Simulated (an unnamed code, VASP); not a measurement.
# One calculation of Ag, two programs

File INCAR:

```
SYSTEM = Ag
  PREC = Accurate
  ENCUT = 520
  EDIFF = 1E-6
  ISMEAR = -1
  SIGMA = 0.05
  LREAL = .False.
  LASPH = .True.
  NELM = 100
  ALGO = Normal
  ISIF = 2
  LWAVE = .False.
  LCHARG = .False.
  GGA = PS
  NBANDS = 12
```

The input KPOINTS:

```
regular mesh
0
Gamma
  16 16 16
  0 0 0
```

POSCAR

```
Ag
1.0
    2.0578182291      0.0000000000      0.0000000000
    0.0000000000      2.0578182291      0.0000000000
    0.0000000000      0.0000000000      2.0578182291
Ag
1
Direct
    0.0000000000      0.0000000000      0.0000000000
```

Input for the unnamed code:

```yaml
crystal:
  lattice:
    - [2.0578182291, 0.0, 0.0]
    - [0.0, 2.0578182291, 0.0]
    - [0.0, 0.0, 2.0578182291]
  atoms:
    - { symbol: Ag, position: [0.0, 0.0, 0.0] }
kpoints:
  mp_grid: { grid: [16, 16, 16] }
  band_path:
    path:
      - [0.0, 0.0, 0.0]
      - [0.0, 0.5, 0.0]
      - [0.5, 0.5, 0.0]
      - [0.0, 0.0, 0.0]
      - [0.5, 0.5, 0.5]
      - [0.0, 0.5, 0.0]
      - [0.5, 0.5, 0.5]
      - [0.5, 0.5, 0.0]
    npoints: 8
scf:
  occupations: { method: fermi_dirac, width: 0.05 }
hamiltonian:
  xc: pbesol
  pseudopotentials: { kind: all_electron, lapw: { basis_error: 0.001 } }
output:
  forces: true
  stress: true
  eigenvalues: true
  populations: true
  dos: { projected: true, de: 0.2, e_range: [-14, 8] }
```

Change from the starting cell: volume scaled by 0.45, LAPW.

Alike in both runs: task single point; functional PBEsol; k mesh 16 × 16 × 16; occupations fermi-dirac, width 0.05 eV; no spin polarisation.

```csv
,VASP,unnamed code
version,VASP 6.6.1,unnamed code
potentials or method,"VASP PAW PBE potentials, release 64 (Ag)","all-electron LAPW, scalar-relativistic"
plane-wave cutoff (eV),520,see its input
```

```tsv
	VASP	unnamed code	unnamed code less VASP
pressure (GPa)	585.9	600.0	+14.05
```

The unnamed code ran all-electron here, so the differences hold the error of VASP's frozen core and of both bases.

Caveats: the cell as given lies far from equilibrium; so large a pressure means that the cell lies far from this level's equilibrium, or that cutoff or potentials fall short (VASP); the potentials were made for another functional, which shifts forces and pressure (VASP).

Run times:

|  | unnamed code | VASP |
| --- | --- | --- |
| wall time | 22 s | not given |
| run on | 1 thread | 1 core |
| processor | Arm Neoverse V1 | Intel Xeon 6975P-C |
| launch command | `dft run input.yaml --threads 1 --pin off --max-ram 2048MiB --backend cpu --events-out ev --progress --plain --runs-dir out` | `mpirun -np 1 vasp_std > vasp.out` |

Each time is that of a single run on a host shared with other jobs, which can slow it. A run may also have computed things that aren't shown. The unnamed code was a development build.
